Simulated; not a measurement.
All numbers below come from an electronic-structure code, DFT PBE, scalar-relativistic, plane waves, PAW. Several structures of NbIn₂S₃ were relaxed, and the powder pattern of one of them was computed from 10° to 70° in 2θ (λ = 1.5406 Å; lines under 1 % are left out).

Cu Kα1 powder pattern (kinematic, no thermal factors).
```tsv
2θ (°)	relative intensity
16.20	11
24.40	4
26.42	4
27.67	67
31.15	11
32.73	28
36.27	100
37.71	34
38.63	24
41.25	2
41.29	28
42.55	7
45.43	8
49.66	7
50.01	5
50.78	13
54.40	23
55.09	1
57.15	2
57.44	4
60.47	1
62.11	13
64.02	3
64.29	20
64.95	14
65.85	12
67.15	31
68.61	1
```

**Question.** Which structure gives it?
A.

Space group P-3m1 (No. 164). a = 3.511 Å, b = 3.511 Å, c = 13.426 Å, α = 90.00°, β = 90.00°, γ = 120.00°
```json
{"atom": "Nb", "site": "1a", "symmetry": "-3m.", "x": "0.0000", "y": "0.0000", "z": "0.0000"}
{"atom": "In", "site": "2d", "symmetry": "3m.", "x": "0.3333", "y": "0.6667", "z": "0.3600"}
{"atom": "S", "site": "2d", "symmetry": "3m.", "x": "0.3333", "y": "0.6667", "z": "0.8891"}
{"atom": "S", "site": "1b", "symmetry": "-3m.", "x": "0.0000", "y": "0.0000", "z": "0.5000"}
```

B.

Space group P-4m2 (No. 115). a = 3.531 Å, b = 3.531 Å, c = 10.285 Å, α = 90.00°, β = 90.00°, γ = 90.00°
```tsv
atom	site	symmetry	x	y	z
Nb	1b	-4m2	0.5000	0.5000	0.0000
In	2g	2mm.	0.5000	0.0000	0.7301
S	2g	2mm.	0.5000	0.0000	0.3599
S	1a	-4m2	0.0000	0.0000	0.0000
```

C.

Space group P4mm (No. 99). a = 3.371 Å, b = 3.371 Å, c = 10.934 Å, α = 90.00°, β = 90.00°, γ = 90.00°
```csv
atom,site,symmetry,x,y,z
Nb,1a,4mm,0.0000,0.0000,0.5644
In,1b,4mm,0.5000,0.5000,0.7473
In,1a,4mm,0.0000,0.0000,0.2450
S,2c,2mm.,0.5000,0.0000,0.9881
S,1b,4mm,0.5000,0.5000,0.4671
```

**Answer.** C. Its strongest line, at 2θ = 36.27°, has d = λ/(2 sin θ) = 2.475 Å and is the (1 0 3) reflection of the conventional P4mm cell with a = 3.371 Å, c = 10.934 Å. The others have their strongest lines at 32.3° (A); 40.1° (B).

The cells needn't be stable.
